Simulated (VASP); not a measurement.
Here is a VASP 6.6.1 calculation.

File POSCAR:

```
S
1.0
    0.0000000000      2.8960981135      2.8960981135
    2.8960981135      0.0000000000      2.8960981135
    2.8960981135      2.8960981135      0.0000000000
S
2
Direct
    0.0000000000      0.0000000000      0.0000000000
    0.2500000000      0.2500000000      0.2500000000
```

INCAR.step1

```
SYSTEM = S
PREC = Accurate
ENCUT = 520
ISMEAR = -1
SIGMA = 0.05
LREAL = .False.
LASPH = .True.
NELM = 100
NBANDS = 13
GGA = PE
ALGO = Normal
EDIFF = 1E-4
LWAVE = .True.
LCHARG = .False.
```

File INCAR.step2:

```
SYSTEM = S
PREC = Accurate
ENCUT = 520
EDIFF = 1E-8
ISMEAR = -1
SIGMA = 0.05
LREAL = .False.
LASPH = .True.
NELM = 100
ALGO = Normal
ISIF = 2
LWAVE = .False.
LCHARG = .False.
METAGGA = R2SCAN
LMIXTAU = .True.
LEFG = .True.
NBANDS = 13
ISTART = 1
```

KPOINTS

```
Automatic mesh
0
Gamma
  12 12 12
  0 0 0
```

Potentials or basis: VASP PAW PBE potentials, release 64 (S).

Command:

```console
$ cat potpaw_PBE.64/S/POTCAR > POTCAR
$ cp INCAR.step1 INCAR
$ mpirun -np 1 vasp_std > vasp.out
$ cp INCAR.step2 INCAR
$ mpirun -np 1 vasp_std > vasp.out
```

(1) Estimate the pressure.

(2) Predict the band gap on the k mesh.

Answers

(1) -0.9 GPa.

(2) none (metal or under the smearing width).

Caveat: the PAW data sets were made with another functional, which shifts forces and pressure a little.

The VASP run behind this (2 atoms in its input) took 2.1 min on one MPI rank of Intel Xeon Platinum 8375C (Ice Lake). The host was shared, so the time is rough.
